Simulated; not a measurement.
**Structure relaxation of Ca3Fe**

Theory: DFT PBE, scalar-relativistic, plane waves, PAW. Cutoff 420 eV, Γ-centred k mesh, Gaussian smearing, collinear spin, first started from parallel moments.

Ca3Fe was placed on the ReO3 structure type (Pm-3m, No. 221), with Fe in place of Re, Ca in place of O, at a guessed volume.

```yaml
crystal:
  lattice:
    - [4.94162, 0.00000, 0.00000]
    - [0.00000, 4.94162, 0.00000]
    - [0.00000, 0.00000, 4.94162]
  atoms:
    - { symbol: Ca, position: [0.50000, 0.00000, 0.00000] }
    - { symbol: Ca, position: [0.00000, 0.50000, 0.00000] }
    - { symbol: Ca, position: [0.00000, 0.00000, 0.50000] }
    - { symbol: Fe, position: [0.00000, 0.00000, 0.00000] }
```

Cell and atoms relax at zero pressure; the relaxation can't lower the symmetry of the start. After a coarse first stage the cell is made exact in the group found at 0.06 Å.

Formation energies are uncorrected and refer to the elements' standard structures at the same level.

What does it relax into?

It keeps Pm-3m (No. 221). The result has the ReO3 structure. Conventional cell: a = 5.570 Å. Around Ca lie 2 Fe at 2.78 Å; Fe has 6 Ca at 2.78 Å.

Space group Pm-3m (No. 221). a = 5.570 Å, b = 5.570 Å, c = 5.570 Å, α = 90.00°, β = 90.00°, γ = 90.00°
```csv
atom,site,symmetry,x,y,z
Ca,3d,4/mm.m,0.5000,0.0000,0.0000
Fe,1a,m-3m,0.0000,0.0000,0.0000
```

What are its volume, energy, gap and moment?

The volume per atom is 43.20 Å³. The density is 1.69 g/cm³, the energy over the elements is 0.57 eV/atom and the gap on the 8×8×8 mesh is 0 eV (a metal). The net moment per atom is 0.36 μB and the largest site moment is 2.07 μB.

The final run used a 8×8×8 mesh on its 4-atom cell and 0.10 eV smearing. The k mesh leaves about 4 meV/atom of noise in metals. A structure relaxed within its symmetry needn't be a true minimum.

Cost: 3 runs of about 2.2 core-minutes in all, on Arm Neoverse V2 (shared hosts).